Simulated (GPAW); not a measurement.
The system is NbW.

```
Nb W
1.0
     0.00000    2.67934    2.67934
     2.67934    0.00000    2.67934
     2.67934    2.67934    0.00000
Nb W
1 1
Direct
  0.00000 0.00000 0.00000
  0.50000 0.50000 0.50000
```

The cell was built by a generator and needn't be a form met in nature.

| Property | Result |
| --- | --- |
| Program | GPAW 26.7.0 |
| Task | relaxation of cell and atoms |
| Functional | BLYP |
| Potentials or basis | PAW data sets generated in the run's folder for this functional |
| Cutoff | 600 eV |
| Basis | pw |
| k mesh | 9 × 9 × 9 |
| Occupations | fermi-dirac, width 0.05 eV |
| Spin | no spin polarisation |

At the start: pressure 6.2 GPa; volume 19.23 Å³/atom.

Problem. Where does the relaxation end?

Solution. Over 3 steps the energy falls by 13.7 meV/atom and the volume is 19.95 Å³/atom (+3.7 %); space group Fm-3m (No. 225, to 0.05 Å).

Step by step:
```csv
step,energy change (eV),largest force (eV/Å),pressure (GPa),volume (Å³)
1,0.0000,0.0000,6.19,38.47
2,-0.0185,0.0000,3.44,39.09
3,-0.0274,0.0000,0.13,39.90
```

Final structure:
```cif
data_structure
_symmetry_space_group_name_H-M 'P 1'
_symmetry_Int_Tables_number 1
_cell_length_a 3.8356
_cell_length_b 3.8356
_cell_length_c 3.8356
_cell_angle_alpha 60.000
_cell_angle_beta 60.000
_cell_angle_gamma 60.000
_cell_volume 39.90
loop_
_atom_site_label
_atom_site_type_symbol
_atom_site_fract_x
_atom_site_fract_y
_atom_site_fract_z
_atom_site_occupancy
Nb1 Nb 0.00000 0.00000 0.00000 1
W1 W 0.50000 0.50000 0.50000 1
```

Caveat: the real-space grid changes only in steps as the cell moves.

The BLYP cell relaxation behind this (2 atoms in its input) needed 58 s (wall time) on one thread of Intel Xeon Platinum 8488C (Sapphire Rapids). The host was shared, so the time is rough.
